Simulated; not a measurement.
**Quadrupolar parameters in SnS at a changed volume**

The cell is a structure deposited in the COD, relaxed with PBE at fixed cell and then changed (volume scaled by 1.06, ions relaxed).

```
CELL_PARAMETERS angstrom
11.54202 0.00000 0.00000
0.00000 4.12943 0.00000
0.00000 0.00000 4.32520
ATOMIC_POSITIONS crystal
Sn 0.12393 0.25000 0.11573
Sn 0.37607 0.75000 0.61573
Sn 0.62393 0.25000 0.38427
Sn 0.87607 0.75000 0.88427
S 0.84959 0.25000 0.48081
S 0.65041 0.75000 0.98081
S 0.34959 0.25000 0.01919
S 0.15041 0.75000 0.51919
```

Atom numbers follow the list; atoms alike are taken as one site, whose name carries the number of the first.

The numbers come from a DFT calculation (PBE, plane waves and PAW, scalar-relativistic, 420 eV cutoff, Γ-centred 4×11×10 k-points, Fermi–Dirac smearing 0.02 eV).

C_Q = eQV_zz/h, which is 24.18 MHz for Q = 1 b and V_zz = 10²¹ V/m²; η = (V_xx − V_yy)/V_zz.

³³S: I = 3/2, Q = -69.40 mb. Quadrupole moments are those of Pyykkö's year-2017 table.

Q: Which values are expected at the nuclei?

A: 

```
site  atoms (order as listed)                               first shell  V_xx, V_yy, V_zz (10²¹ V/m²)     η  C_Q (MHz)
  Sn               1, 2, 3, 4    3 S at 2.64–2.72 Å; also 2 S at 3.32 Å            4.67, 7.43, -12.10  0.23          –
   S               5, 6, 7, 8  3 Sn at 2.64–2.72 Å; also 2 Sn at 3.32 Å             1.53, 1.89, -3.43  0.10       5.75
```

At S V_zz stands upright on the plane through its three neighbours (within 9°).

Sn has no stable isotope with a ground-state quadrupole moment in the table, so no C_Q is given.

Without spin–orbit coupling (the program notes it for Sn) the gradients can shift by some per cent, and by up to a factor of two, as the program warns.

Timing: the run behind this (8 atoms in its input) took 4.2 min of wall time on one thread of Intel Xeon Platinum 8488C (Sapphire Rapids), with a peak memory of 1.1 GiB. Launch command: `dft run input.yaml --threads 1 --pin off --max-ram 3072MiB --backend cpu --events-out ev --progress --plain --runs-dir out`. The host was shared with other jobs. The program was a development build.
